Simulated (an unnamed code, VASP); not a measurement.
**One calculation of MoP, two programs**

```
CELL_PARAMETERS angstrom
0.00000 2.65266 2.65266
2.65266 0.00000 2.65266
2.65266 2.65266 0.00000
ATOMIC_POSITIONS crystal
Mo 0.50000 0.50000 0.50000
P 0.00000 0.00000 0.00000
```

The cell was built by a generator and needn't be a form met in nature.

Alike in both runs: task relaxation of cell and atoms; functional LDA; k mesh 9 × 9 × 9; occupations fermi-dirac, width 0.05 eV; no spin polarisation.

```csv
,VASP,unnamed code
version,VASP 6.6.1,unnamed code
potentials or method,"VASP PAW LDA potentials, release 64 (Mo_sv, P)",unnamed-code PAW
plane-wave cutoff (eV),600,420
valence electrons in the cell,19,19
```

The unnamed code gave:

| Property | Result |
| --- | --- |
| gap on the k mesh at the Fermi level, each at its own relaxed structure (eV) | none |
| relaxed volume (Å³/atom) | 14.49 |
| relaxed cell length with the largest relative difference (Å) | 3.448 |
| energy change over the relaxation (meV/atom) | -509 |

Problem. Estimate VASP's values.

Solution. gap on the k mesh at the Fermi level, each at its own relaxed structure (eV): none; relaxed volume (Å³/atom): 14.52; relaxed cell length with the largest relative difference (Å): 3.450; energy change over the relaxation (meV/atom): -500.

A gap of «none» marks a metal or a gap that the smearing closes.

Caveats: the volume moved by over 15 %; the bands computed are all filled at some k points, so no gap is given (VASP); the plane-wave basis is chosen anew once the cell has moved, so the energies of steps on either side of that aren't comparable (unnamed code); the PAW data sets come from PBE, with cores solved anew for the run's functional, which leaves a small shift of forces and pressure (unnamed code).

Run times:

|  | VASP | unnamed code |
| --- | --- | --- |
| wall time | not given | 3.8 s |
| run on | 1 core | 2 threads |
| processor | Intel Xeon Platinum 8375C (Ice Lake) | Arm Neoverse V2 |
| launch command | `mpirun -np 1 vasp_std > vasp.out` | `dft run input.yaml --threads 2 --pin off --max-ram 5632MiB --backend cpu --events-out ev --progress --plain --runs-dir out` |

Each time is that of a single run on a host shared with other jobs, which can slow it. The unnamed code's time covers its whole relaxation, of 6 steps. The unnamed code was a development build. These times show the scale of the cost.
